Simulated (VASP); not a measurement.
# InSe with PBEsol + D3(BJ): from relaxation to properties, part 2 of 6

Aim: relax InSe, then compute properties on the relaxed cell. The start is a cell from a database of measured crystal structures.

VASP 6.6.1, plane waves and PAW; the level of theory is named at each step.

So far, gap on the k-mesh (eV): step 2 (full relaxation (PBEsol + D3(BJ))) 0.321. The relaxed cell has a = 3.963, c = 24.180 Å (conventional setting).

The database entry behind the starting cell differs from later determinations by our own check (c about 1.5 % long), so it need not match the best structure at ambient conditions.

## Step 3: Second relaxation

Level of this step: PBEsol with D3(BJ); plane waves and PAW (In_d, Se) (VASP).

The basis stayed that of the start cell while the cell moved. A rerun from the cell reached resets it; the error of the finite cutoff stays.

File INCAR:

```
SYSTEM = InSe
PREC = Accurate
ENCUT = 400
EDIFF = 1E-06
NELM = 100
ISMEAR = 0
SIGMA = 0.05
LREAL = .FALSE.
ALGO = Normal
GGA = PS
IVDW = 12
NBANDS = 25
LORBIT = 11
LWAVE = .FALSE.
LCHARG = .FALSE.
KPAR = 4
IBRION = 2
NSW = 60
ISIF = 3
EDIFFG = -0.01
```

File POSCAR:

```
InSe
1.0
   -3.9631158903      0.0000000000      0.0000000000
    1.9815579452     -3.4321590392      0.0000000000
    1.9815579452      1.1440530131      8.0598932025
In Se
2 2
Direct
    0.9976936643      0.9988468322      0.9965404965
    0.2251099245      0.1125549623      0.3376648868
    0.2241818392      0.6120909196      0.8362727588
    0.6650145719      0.8325072860      0.4975218579
```

File KPOINTS:

```
Automatic mesh
0
Gamma
6 6 6
0 0 0
```

PAW data sets: In_d and Se (PBE family, release 64).

Started as:

```console
mpirun -np 4 vasp_std
```

Log:

```text
[banner, memory and clock lines left out]
running    4 mpi-ranks, on    1 nodes
 distrk:  each k-point on    1 cores,    4 groups
 distr:  one band on    1 cores,    1 groups

 POSCAR found type information on POSCAR InSe
 POSCAR found :  2 types and       4 ions
 [... a notice as in an earlier step ...]

 LDA part: xc-table for (Slater+PW92), standard interpolation
 POSCAR, INCAR and KPOINTS ok, starting setup
 FFT: planning ... GRIDC
 FFT: planning ... GRID_SOFT
 FFT: planning ... GRID
 WAVECAR not read
 entering main loop
       N       E                     dE             d eps       ncg     rms          rms(c)
DAV:   1     0.306262825561E+03    0.30626E+03   -0.15193E+04  1600   0.141E+03
DAV:   2     0.167915421536E+02   -0.28947E+03   -0.28371E+03  1685   0.364E+02
DAV:   3    -0.147993469613E+02   -0.31591E+02   -0.31059E+02  2088   0.137E+02
DAV:   4    -0.159574635539E+02   -0.11581E+01   -0.11563E+01  1846   0.289E+01
DAV:   5    -0.160096822655E+02   -0.52219E-01   -0.52213E-01  2623   0.540E+00    0.680E+00
DAV:   6    -0.155849988460E+02    0.42468E+00   -0.93163E-01  2170   0.167E+01    0.411E+00
DAV:   7    -0.155517003376E+02    0.33299E-01   -0.34321E-01  2301   0.479E+00    0.111E+00
DAV:   8    -0.155482228512E+02    0.34775E-02   -0.30864E-02  2434   0.203E+00    0.584E-01
DAV:   9    -0.155481605747E+02    0.62276E-04   -0.46308E-03  1896   0.470E-01    0.139E-01
DAV:  10    -0.155481704510E+02   -0.98763E-05   -0.31025E-04  2429   0.143E-01    0.695E-02
DAV:  11    -0.155482175260E+02   -0.47075E-04   -0.10715E-04  1929   0.103E-01    0.182E-02
DAV:  12    -0.155482137321E+02    0.37939E-05   -0.14409E-05  2605   0.506E-02    0.127E-02
DAV:  13    -0.155482150705E+02   -0.13383E-05   -0.27085E-06  1459   0.100E-02    0.682E-03
DAV:  14    -0.155482153764E+02   -0.30594E-06   -0.11007E-06  1189   0.156E-02
   1 F= -.16784479E+02 E0= -.16784479E+02  d E =-.167845E+02
 curvature:   0.00 expect dE= 0.000E+00 dE for cont linesearch  0.000E+00
 trial: gam= 0.00000 g(F)=  0.405E-05 g(S)=  0.316E-04 ort = 0.000E+00 (trialstep = 0.100E+01)
 search vector abs. value=  0.357E-04
 bond charge predicted
       N       E                     dE             d eps       ncg     rms          rms(c)
DAV:   1    -0.155474123449E+02    0.80273E-03   -0.79589E-03  1960   0.136E+00    0.107E-01
DAV:   2    -0.155471724503E+02    0.23989E-03   -0.65295E-04  1945   0.442E-01    0.402E-02
DAV:   3    -0.155471271428E+02    0.45307E-04   -0.14904E-04  2135   0.195E-01    0.162E-02
DAV:   4    -0.155471272596E+02   -0.11674E-06   -0.11681E-05  1728   0.248E-02    0.854E-03
DAV:   5    -0.155471274204E+02   -0.16084E-06   -0.75129E-07   977   0.151E-02
   2 F= -.16784489E+02 E0= -.16784489E+02  d E =-.100049E-04
 trial-energy change:   -0.000010  1 .order   -0.000011   -0.000036    0.000014
 step:   0.7202(harm=  0.7202)  dis= 0.00027  next Energy=   -16.784492 (dE=-0.128E-04)
 reached required accuracy - stopping structural energy minimisation
```

Elapsed: 38 s, on 4 MPI ranks of AMD EPYC 7R43, shared host; peak memory 0.83 GiB; 2.4 min of CPU time.

From OUTCAR (step 3):

```text
  LATTYP: Found a trigonal (rhomboedric) cell.
 ALAT       =     8.3783833538
 COS(alpha) =     0.8881275643

The static configuration has the point symmetry C_3v.

 Found     32 irreducible k-points:

   dimension x,y,z NGX =    28 NGY =   28 NGZ =   56
   dimension x,y,z NGXF=    56 NGYF=   56 NGZF=  112

   ENCUT  =  400.0 eV  29.40 Ry    5.42 a.u.   6.46  6.46 13.66*2*pi/ulx,y,z

   NELECT =      38.0000    total number of electrons

 Edisp (eV)   -1.23626

 E-fermi :   4.8637

 k-point     1 :       0.0000    0.0000    0.0000
  band No.  band energies     occupation
    ...
     15       2.8401      2.00000
     16       3.2282      2.00000
     17       3.2282      2.00000
     18       3.4707      2.00000
     19       3.4707      2.00000
     20       6.6237      0.00000
     21       6.7657      0.00000
     22       8.9888      0.00000
     23       8.9888      0.00000
     24       9.5724      0.00000
    ...

 k-point     2 :       0.1667    0.0000    0.0000
  band No.  band energies     occupation
    ...
     15       1.7460      2.00000
     16       2.8148      2.00000
     17       2.8262      2.00000
     18       3.2531      2.00000
     19       3.6309      2.00000
     20       6.6761      0.00000
     21       7.3603      0.00000
     22       8.3895      0.00000
     23       9.2227      0.00000
     24       9.3127      0.00000
    ...

 Edisp (eV)   -1.23736

  Total       0.02837     0.02837     0.00685    -0.00000     0.00000     0.00000
  in kB       0.41503     0.41503     0.10015    -0.00000     0.00000     0.00000
  external pressure =        0.31 kB  Pullay stress =        0.00 kB

  energy-cutoff  :      400.00
  volume of cell :      109.54
      direct lattice vectors                 reciprocal lattice vectors
    -3.962536059 -0.000000000  0.000000000    -0.252363634 -0.145702212  0.082762229
     1.981268030 -3.431656891 -0.000000000     0.000000000 -0.291404424  0.041381115
     1.981268030  1.143885630  8.055204300     0.000000000  0.000000000  0.124143344

 POSITION                                       TOTAL-FORCE (eV/Angst)
 -----------------------------------------------------------------------------------
      0.00000     -2.28777      8.02720         0.000000      0.000000      0.000224
      0.00000     -0.00000      2.71986        -0.000000     -0.000000     -0.000908
      1.98127     -1.14389      6.73673        -0.000000     -0.000000     -0.002892
      0.00000     -2.28777      4.00749         0.000000      0.000000      0.003576
 -----------------------------------------------------------------------------------
    total drift:                                0.000020      0.000012      0.001982

  FREE ENERGIE OF THE ION-ELECTRON SYSTEM (eV)
  ---------------------------------------------------
  free  energy   TOTEN  =       -16.7844891270 eV

  energy  without entropy=      -16.7844891181  energy(sigma->0) =      -16.78448912

 total charge
# of ion       s       p       d       tot
------------------------------------------
    1        0.861   0.697   9.888  11.445
    2        0.860   0.700   9.887  11.447
    3        1.478   2.330   0.026   3.834
    4        1.477   2.331   0.027   3.835
--------------------------------------------------
tot          4.676   6.057  19.828  30.561

[... 3 parts as in an earlier step ...]

[... 7 further parts left out ...]
```

CONTCAR:

```
InSe
   1.00000000000000
    -3.9625360591102905   -0.0000000000000085    0.0000000000000191
     1.9812680296051306   -3.4316568906597746   -0.0000000000000013
     1.9812680296051015    1.1438856302532396    8.0552042998851299
  In              Se
     2     2
Direct
     0.9976821959626110    0.9988410980313064    0.9965232939939173
     0.2251019855711448    0.1125509928355733    0.3376529784067110
     0.2242133721714696    0.6121066860857348    0.8363200582572043
     0.6650024461947819    0.8325012231473918    0.4975036693421666
```

Little changed from the start: no atom moved by 0.005 Å and no cell edge by 0.1 %.

This step gave:

```
free energy (TOTEN)             : -16.78 eV
Fermi energy                    : 4.864 eV
pressure                        : 0.03101 GPa
SCF cycles over all ionic steps : 19
gap on the k-mesh               : 0.3207 eV
least direct gap on the k-mesh  : 0.3207 eV
```

It ends with a largest force of 0.004 eV/Å and a pressure of 0.03 GPa. The volume moved by only 0.09 %, so the volume is settled.

## Step 4: Single point with fields (PBEsol + D3(BJ))

The relaxed cell gets a fresh self-consistent run, on a basis set for its own volume, to fix the density and to check the remaining stress.

INCAR, as its differences from that of step 3:

```diff
@@ -14,7 +14,5 @@
 LWAVE = .FALSE.
-LCHARG = .FALSE.
-KPAR = 4
-IBRION = 2
-NSW = 60
-ISIF = 3
-EDIFFG = -0.01
+LCHARG = .TRUE.
+ISIF = 2
+LELF = .TRUE.
+LVHAR = .TRUE.
```

File POSCAR:

```
InSe
1.0
   -3.9625360591      0.0000000000      0.0000000000
    1.9812680296     -3.4316568907      0.0000000000
    1.9812680296      1.1438856303      8.0552042999
In Se
2 2
Direct
    0.9976821960      0.9988410980      0.9965232940
    0.2251019856      0.1125509928      0.3376529784
    0.2242133722      0.6121066861      0.8363200583
    0.6650024462      0.8325012231      0.4975036693
```

KPOINTS is that of step 3.

Started as:

```console
mpirun -np 4 vasp_std
```

Log:

```text
[banner, memory and clock lines left out]
running    4 mpi-ranks, on    1 nodes
 distrk:  each k-point on    4 cores,    1 groups
 distr:  one band on    1 cores,    4 groups

 POSCAR found type information on POSCAR InSe
 POSCAR found :  2 types and       4 ions
 [... a notice as in an earlier step ...]

 LDA part: xc-table for (Slater+PW92), standard interpolation
|                                                                             |
|           W    W    AA    RRRRR   N    N  II  N    N   GGGG   !!!           |
|           W    W   A  A   R    R  NN   N  II  NN   N  G    G  !!!           |
|           W    W  A    A  R    R  N N  N  II  N N  N  G       !!!           |
|           W WW W  AAAAAA  RRRRR   N  N N  II  N  N N  G  GGG   !            |
|           WW  WW  A    A  R   R   N   NN  II  N   NN  G    G                |
|           W    W  A    A  R    R  N    N  II  N    N   GGGG   !!!           |
|                                                                             |
|     The number of bands has been changed from the values supplied in        |
|     The orbitals not found in the WAVECAR file will be initialized with     |
|     random numbers, which is usually adequate. For correlated               |
|     calculations, however, you should redo the groundstate calculation.     |
|     I found NBANDS = 25. Now, NBANDS = 28.                                  |
|                                                                             |

 POSCAR, INCAR and KPOINTS ok, starting setup
 FFT: planning ... GRIDC
 FFT: planning ... GRID_SOFT
 FFT: planning ... GRID
 WAVECAR not read
 entering main loop
       N       E                     dE             d eps       ncg     rms          rms(c)
DAV:   1     0.314484236464E+03    0.31448E+03   -0.14840E+04  1792   0.127E+03
DAV:   2     0.201302963390E+02   -0.29435E+03   -0.28411E+03  1820   0.344E+02
DAV:   3    -0.145308371389E+02   -0.34661E+02   -0.34089E+02  2268   0.132E+02
DAV:   4    -0.159457115901E+02   -0.14149E+01   -0.14115E+01  2144   0.278E+01
DAV:   5    -0.160083929945E+02   -0.62681E-01   -0.62672E-01  2692   0.550E+00    0.681E+00
DAV:   6    -0.155846283782E+02    0.42376E+00   -0.76597E-01  2552   0.150E+01    0.412E+00
DAV:   7    -0.155504160671E+02    0.34212E-01   -0.30938E-01  2532   0.424E+00    0.112E+00
DAV:   8    -0.155470777857E+02    0.33383E-02   -0.27919E-02  2768   0.178E+00    0.562E-01
DAV:   9    -0.155470330186E+02    0.44767E-04   -0.45067E-03  2240   0.450E-01    0.140E-01
DAV:  10    -0.155470488560E+02   -0.15837E-04   -0.27008E-04  2408   0.121E-01    0.698E-02
DAV:  11    -0.155470936097E+02   -0.44754E-04   -0.89143E-05  2292   0.841E-02    0.184E-02
DAV:  12    -0.155470899931E+02    0.36166E-05   -0.13502E-05  2728   0.419E-02    0.140E-02
DAV:  13    -0.155470916809E+02   -0.16878E-05   -0.28645E-06  1748   0.867E-03    0.690E-03
DAV:  14    -0.155470919495E+02   -0.26856E-06   -0.10599E-06  1496   0.141E-02
   1 F= -.16784454E+02 E0= -.16784454E+02  d E =-.888818E-08
```

Wall time 37 s (4 MPI ranks); peak memory 0.5 GiB.

Parts of OUTCAR (step 4):

```text
  LATTYP: Found a trigonal (rhomboedric) cell.
 ALAT       =     8.3737813235
 COS(alpha) =     0.8880373347

The static configuration has the point symmetry C_3v.

 Found     32 irreducible k-points:

   k-points           NKPTS =     32   k-points in BZ     NKDIM =     32   number of bands    NBANDS=     28

   NELECT =      38.0000    total number of electrons

 E-fermi :   4.8636

 k-point     1 :       0.0000    0.0000    0.0000
  band No.  band energies     occupation
    ...
     15       2.8401      2.00000
     16       3.2281      2.00000
     17       3.2281      2.00000
     18       3.4706      2.00000
     19       3.4706      2.00000
     20       6.6237      0.00000
     21       6.7656      0.00000
     22       8.9888      0.00000
     23       8.9888      0.00000
     24       9.5724      0.00000
    ...

 k-point     2 :       0.1667   -0.0000    0.0000
  band No.  band energies     occupation
    ...
     15       1.7460      2.00000
     16       2.8147      2.00000
     17       2.8261      2.00000
     18       3.2530      2.00000
     19       3.6309      2.00000
     20       6.6761      0.00000
     21       7.3603      0.00000
     22       8.3895      0.00000
     23       9.2227      0.00000
     24       9.3127      0.00000
    ...

 Edisp (eV)   -1.23736

  Total       0.01956     0.01956     0.00554    -0.00000     0.00000     0.00000
  in kB       0.28614     0.28614     0.08101    -0.00000     0.00000     0.00000
  external pressure =        0.22 kB  Pullay stress =        0.00 kB

  energy-cutoff  :      400.00
  volume of cell :      109.54
      direct lattice vectors                 reciprocal lattice vectors
    -3.962536059  0.000000000  0.000000000    -0.252363634 -0.145702212  0.082762229
     1.981268030 -3.431656891  0.000000000     0.000000000 -0.291404424  0.041381115
     1.981268030  1.143885630  8.055204300     0.000000000  0.000000000  0.124143344

 POSITION                                       TOTAL-FORCE (eV/Angst)
 -----------------------------------------------------------------------------------
      0.00000     -2.28777      8.02720        -0.000000     -0.000000     -0.000537
      0.00000      0.00000      2.71986        -0.000000     -0.000000     -0.001216
      1.98127     -1.14389      6.73673        -0.000000     -0.000000     -0.002272
      0.00000     -2.28777      4.00749         0.000000      0.000000      0.004025
 -----------------------------------------------------------------------------------
    total drift:                                0.000020      0.000012     -0.000285

  FREE ENERGIE OF THE ION-ELECTRON SYSTEM (eV)
  ---------------------------------------------------
  free  energy   TOTEN  =       -16.7844536561 eV

  energy  without entropy=      -16.7844536472  energy(sigma->0) =      -16.78445365

[... 5 parts as in an earlier step ...]

[... 6 further parts left out ...]
```

Numbers from this step:

| Property | Result |
| --- | --- |
| SCF cycles | 14 |
| bands | 28 |
| pressure | 0.02178 GPa |
| gap on the k-mesh | 0.3208 eV |
| least direct gap on the k-mesh | 0.3208 eV |

Valence electrons inside each PAW sphere by angular momentum. Sphere charges, by row:

```
atom  s (e)  p (e)  d (e)  tot (e)
 In1  0.861  0.697  9.888    11.45
 In2   0.86    0.7  9.887    11.45
 Se3  1.478   2.33  0.026    3.834
 Se4  1.477  2.331  0.027    3.835
```

Valence density in the bc plane of the cell as run, not the conventional one, at fractional x = 0.224, with atoms of In and Se within 0.2 Å of it. It is the smooth field of the valence electrons, not physical close to the nuclei.

Values in e/Å³, 24 rows by 14 columns, each cell a mean:
```
 1  1  1  1  0  0  0  0  0  0  0  0  0  0
 0  0  0  0  0  0  1  1  1  1  1  1  0  0
 0  0  0  0  0  1  1  1  1  1  1  1  0  0
 0  0  0  0  0  1  1  1  0  0  1  1  1  0
 0  0  0  0  0  0  1  1  0  1  1  1  0  0
 0  0  0  0  0  0  1  1  1  1  1  1  0  0
 0  0  0  0  0  0  0  0  1  0  0  0  0  0
 0  0  0  0  0  0  0  0  0  0  0  0  0  0
 0  0  0  0  0  0  0  0  0  0  0  0  0  0
 0  0  0  0  0  0  0  0  0  0  0  0  0  0
 0  0  0  0  0  0  0  0  0  0  0  0  0  0
 0  0  0  0  0  0  0  0  0  0  0  0  0  0
 0  0  0  0  0  0  0  0  0  0  0  0  0  0
 1  2  2  1  0  0  0  0  0  0  0  0  0  0
 4  6  6  3  1  0  0  0  0  0  0  0  0  1
 7 10 10  6  2  0  0  0  0  0  0  0  1  2
 5  7  7  4  1  0  0  0  0  0  0  0  0  2
 2  3  2  1  1  0  0  0  0  0  0  0  0  1
 0  1  1  0  0  0  0  0  0  0  0  0  0  0
 0  0  0  0  0  0  0  0  0  0  0  0  0  0
 0  0  0  0  0  0  0  0  0  0  0  0  0  0
 0  1  1  0  0  0  0  0  0  0  0  0  0  0
 1  1  1  1  0  0  0  0  0  0  0  0  0  0
 1  2  1  1  0  0  0  0  0  0  0  0  0  0
```
Columns run along b (4.0 Å), rows up along c (8.4 Å). Atoms in or near the plane, at fractional coordinates: In at (0.11, 0.34), Se at (0.61, 0.84).

ELF in the bc plane of the cell as run, not the conventional one, at fractional x = 0.224, with atoms of In and Se within 0.2 Å of it. It is the smooth field of the valence electrons, not physical close to the nuclei.

Ten even steps from '0' (0.03) to '9' (0.89), each cell a mean:
```
22332467777643
22224788888864
21136898778986
31137997558987
20037999889986
10025899999985
00003689999852
00000246776410
00000001111000
00000000000000
11100001111000
11111112332111
22221224443321
22222234444322
00012223443222
00002222332232
00012322112232
22233221001233
44443321001233
55555420001355
44444420001244
33333221001223
33333222222223
32232234554323
```
Columns run along b (4.0 Å), rows up along c (8.4 Å). Atoms in or near the plane, at fractional coordinates: In at (0.11, 0.34), Se at (0.61, 0.84).

Electrostatic potential energy in the bc plane of the cell as run, not the conventional one, at fractional x = 0.224, with atoms of In and Se within 0.2 Å of it. With pseudopotentials it is smooth inside the atoms' cores, unlike the true potential.

Ten even steps from '_' (-68 eV) to '@' (4 eV), each cell a mean:
```
**++++##%%@@@@@@%%%%@@@@@@%%
%%%%%%%%@@%%%%**==++**%%@@@@
@@@@@@@@@@%%++::------**%%@@
@@@@@@@@@@##==--**++--==%%@@
@@@@@@@@@@%%++::==--::++%%@@
@@@@@@@@@@@@##++====++%%@@@@
@@@@@@@@@@@@@@%%%%%%%%@@@@@@
@@@@@@@@@@@@@@@@@@@@@@@@@@@@
@@@@@@@@@@@@@@@@@@@@@@@@@@@@
@@@@@@@@@@@@@@@@@@@@@@@@@@@@
@@@@@@@@@@@@@@@@@@@@@@@@@@@@
@@@@@@@@@@@@@@@@@@@@@@@@@@@@
%%%%%%%%@@@@@@@@@@@@@@@@@@@@
==----++##@@@@@@@@@@@@@@%%##
______..==%%@@@@@@@@@@@@##==
________::##@@@@@@@@@@@@**::
________==%%@@@@@@@@@@@@##--
--::::==##%%@@@@@@@@@@@@%%**
######%%@@@@@@@@@@@@@@@@@@%%
@@@@@@@@@@@@@@@@@@@@@@@@@@@@
@@%%%%@@@@@@@@@@@@@@@@@@@@@@
##****##%%@@@@@@@@@@@@@@@@%%
++====**%%@@@@@@@@@@@@@@@@##
==----++##@@@@@@@@@@@@@@%%##
```
Columns run along b (4.0 Å; values clipped at the 3rd and 97th percentile), rows up along c (8.4 Å). Atoms in or near the plane, at fractional coordinates: In at (0.11, 0.34), Se at (0.61, 0.84).

In this run the pressure is 0.02 GPa, small enough to go on.

(Part 2 of 6 ends here.)

[Lines on the potential files, build, host, timing and source positions are cut from VASP's logs without a mark.]

[Logs are printed without paths, hosts, clocks, repeated set-up lines and the standing remarks that a program may print on its own settings, such as how far it seeks lower states.]

[Hosts, paths, dates, database ids (printed as entryN), source tags and the programs' standing remarks are cut or masked in the printed files.]

[A measured line is paired with the nearest computed mode of its activity, which favours agreement.]

[In band tables of VASP the shares of atoms and orbitals are scaled to a sum of 1 inside the atoms' spheres.]
